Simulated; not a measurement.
Method: DFT PBE, scalar-relativistic, plane waves, PAW. Settings: cutoff 420 eV, Γ-centred meshes spaced at most about 0.3 Å⁻¹, and about 0.25 Å⁻¹ or finer for metals (2π included), Gaussian smearing. No spin polarisation.

Temperature and zero-point effects are left out.

Problem. Order these relaxed structures of NbWS4 by energy, lowest first, with the energy over the lowest of them.
A. Space group Pmma (No. 51), orthorhombic, a = 13.744 Å, b = 3.276 Å, c = 5.688 Å. Nb is surrounded by 6 S at 2.46–2.49 Å, 4 W at 3.24–3.33 Å and 2 Nb at 3.28 Å; W has 6 S at 2.42–2.43 Å, 4 Nb at 3.24–3.33 Å and 2 W at 3.28 Å; S on its first site is surrounded by 2 W at 2.43 Å and 1 Nb at 2.49 Å; S on its second site is surrounded by 1 W at 2.42 Å and 2 Nb at 2.46 Å.
B. Space group P-6m2 (No. 187), hexagonal, a = 3.267 Å, c = 13.960 Å. Nb is surrounded by 6 S at 2.47 Å; W is surrounded by 6 S at 2.44 Å; around S on its first site lie 3 W at 2.44 Å; S on its second site is surrounded by 3 Nb at 2.47 Å.

Solution. A (0 meV/atom), B (10 meV/atom). Counting S atoms around Nb and W (those within 1.25 times the shortest such distance or 1.15 times the sum of covalent radii): A has Nb 6, W 6; B has Nb 6, W 6. Both come from invented guesses.

The k mesh leaves some 4 meV/atom of noise in the energy of each metallic cell. No dispersion correction is applied, so the spacing and binding between layers, chains or molecules are poorly described (Pmma, P-6m2), and this can change margins and order among such cells. These runs have no spin–orbit coupling, which can matter for W. In P-6m2 an odd number of electrons in the primitive cell allows no gap without spin; a larger cell or a magnetic state could open one. A magnetic state wasn't ruled out in cells without spin, among them P-6m2. Cells relaxed within their symmetry can be saddle points. Some types were kept out of the candidates beforehand, so the set may lack a known form.
